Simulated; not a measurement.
**YMg₂CdSe: competing structures**

Theory: DFT PBE, scalar-relativistic, plane waves, PAW. All cells share a 420 eV cutoff and Γ-centred k meshes spaced at most about 0.3 Å⁻¹ (about 0.25 or finer for metals, 2π included). No spin polarisation.

Formation energies are uncorrected and refer to the elements' standard structures at the same level.

Temperature and zero-point effects are left out. Only the structures computed here compete, so a lower one can exist. For metals, differences of a few meV/atom aren't resolved. A magnetic state wasn't ruled out in cells without spin, among them P4mm, P4/mmm, P3m1 at 25.5 Å³/atom, P3m1 at 27.2 Å³/atom, I-4m2. The reference form of Se is held partly by dispersion forces, which this level lacks.

Invented guesses were relaxed alike, and ends that match in structure were merged. ΔE counts from the first row. Coordination counts Cd, Mg or Y atoms around Se (for each partner element, those within 1.25 times its shortest distance or 1.15 times the sum of covalent radii, where it is the nearest in units of that sum or under 1.3; a plus sign parts groups by distance over the sum of covalent radii).

| # | reached from | type and space group | atoms | Å³/atom | coordination | ΔE (meV/atom) | gap on mesh (eV) |
| --- | --- | --- | --- | --- | --- | --- | --- |
| 1 | a relaxed cell, shaken at random and relaxed again | P4mm (No. 99) | 5 | 25.3 | Se 5+1 | 0 | 0.00 |
| 2 | random cell | P4/mmm (No. 123) | 5 | 25.2 | Se 6 | 52 | 0.00 |
| 3 | BiPbO2F type (Cm), changed on relaxing | P3m1 (No. 156) | 5 | 25.5 | Se 6+1 | 112 | 0.00 |
| 4 | random cell | P3m1 (No. 156) | 5 | 27.2 | Se 4 | 113 | 0.00 |
| 5 | NdMnFeGe2 type (I-4m2) | I-4m2 (No. 119) | 5 | 26.9 | Se 4 | 145 | 0.00 |
| 6 | ErFe2SiC type (Cmcm) | Cmcm (No. 63) | 10 | 26.2 | Se 2+2 | 146 | 0.00 |
| 7 | random cell | P4/nmm (No. 129) | 10 | 23.5 | Se 9 | 152 | 0.00 |

The lowest: Space group P4mm (No. 99), tetragonal, a = 3.762 Å, c = 8.936 Å. Y is surrounded by 4 Se at 2.88 Å, 4 Mg at 3.40 Å, 1 Cd at 3.61 Å and 4 Y at 3.76 Å; Mg on its first site is surrounded by 1 Se at 2.65 Å, 1 Mg at 3.07 Å and 4 Cd at 3.09 Å; Mg on its second site has 4 Cd at 3.05 Å, 1 Mg at 3.07 Å, 1 Se at 3.22 Å, 4 Y at 3.40 Å and 4 Mg at 3.76 Å; Cd has 8 Mg at 3.05–3.09 Å, 1 Y at 3.61 Å and 4 Cd at 3.76 Å; Se has 1 Mg at 2.65 Å, 4 Y at 2.88 Å and 1 Mg at 3.22 Å. Its energy over the elements is −0.59 eV/atom. Whether it is stable depends on the other phases of the system, which aren't compared here. An observed structure of this formula, if there is one, may be missing.

```cif
data_structure
_symmetry_space_group_name_H-M 'P4mm'
_symmetry_Int_Tables_number 99
_cell_length_a 3.7624
_cell_length_b 3.7624
_cell_length_c 8.9359
_cell_angle_alpha 90.000
_cell_angle_beta 90.000
_cell_angle_gamma 90.000
_cell_volume 126.49
loop_
_atom_site_label
_atom_site_type_symbol
_atom_site_symmetry_multiplicity
_atom_site_Wyckoff_symbol
_atom_site_fract_x
_atom_site_fract_y
_atom_site_fract_z
_atom_site_occupancy
Y1 Y 1 b 0.50000 0.50000 0.08016 1
Mg1 Mg 1 a 0.00000 0.00000 0.66081 1
Mg2 Mg 1 a 0.00000 0.00000 0.31748 1
Cd1 Cd 1 b 0.50000 0.50000 0.48408 1
Se1 Se 1 a 0.00000 0.00000 0.95747 1
```

The second: Space group P4/mmm (No. 123), tetragonal, a = 3.948 Å, c = 8.086 Å. Y is surrounded by 4 Se at 2.79 Å, 8 Mg at 3.84 Å and 4 Y at 3.95 Å; Mg has 1 Se at 2.64 Å, 1 Mg at 2.82 Å and 4 Cd at 3.13 Å; around Cd lie 8 Mg at 3.13 Å; Se is surrounded by 2 Mg at 2.64 Å and 4 Y at 2.79 Å. Counting Cd, Mg or Y atoms around Se, the first has Se 5+1 and the second has Se 6. Cells relaxed within their symmetry can be saddle points.

```
Y Mg Cd Se
1.0
     3.94804    0.00000    0.00000
     0.00000    3.94804    0.00000
     0.00000    0.00000    8.08648
Y Mg Cd Se
1 2 1 1
Cartesian
  1.9740 1.9740 0.0000
  0.0000 0.0000 5.4514
  0.0000 0.0000 2.6351
  1.9740 1.9740 4.0432
  0.0000 0.0000 0.0000
```

Some candidate types were left out of the draw beforehand, so a known form may be missing.
